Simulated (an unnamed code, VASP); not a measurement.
**Two plane-wave programs on SrTe**

```
Sr Te
1.0
    -0.02313    3.35276    3.35276
     3.35276   -0.02313    3.35276
     3.32962    3.32962    0.00000
Sr Te
1 1
Cartesian
  0.0000 0.0000 0.0000
  3.3296 3.3296 3.3528
```

Change from the starting cell: shear_xy strain -1.4%.

Alike in both runs: task single point; functional PBE; k mesh 6 × 6 × 6; occupations fermi-dirac, width 0.02 eV; no spin polarisation.

```csv
,VASP,unnamed code
version,VASP 6.6.1,unnamed code
potentials or method,"VASP PAW PBE potentials, release 64 (Sr_sv, Te)","plane waves, PAW"
plane-wave cutoff (eV),520,420
valence electrons in the cell,16,26
```

|  | VASP | unnamed code | unnamed code less VASP |
| --- | --- | --- | --- |
| gap on the k mesh at the Fermi level (eV) | 1.71 | 1.74 | +0.024 |
| pressure (GPa) | 0.3 | 0.2 | -0.09 |
| largest component of the traceless stress (GPa) | 0.20 | 0.20 | +0.001 |

The functional is the same, so the differences come from potentials, cutoffs and numerics. The two sets of potentials don't hold the same shells in valence.

Caveats: spin-orbit coupling is left out, which moves the levels of the heavy elements. A k mesh can miss the band edges.

Time and hardware:

|  | VASP | unnamed code |
| --- | --- | --- |
| wall time | not given | 4.2 s |
| run on | 1 core | 4 threads |
| processor | AMD EPYC 9R45 (Zen 5) | not recorded |
| launch command | `mpirun -np 1 vasp_std > vasp.out` | `dft run input.yaml --threads 4 --pin off --max-ram 3686MiB --backend cpu --events-out ev --progress --plain --runs-dir out` |

Each time is that of a single run on a shared host, so it is rough. A time includes anything else that the run computed. The unnamed code was a development build.
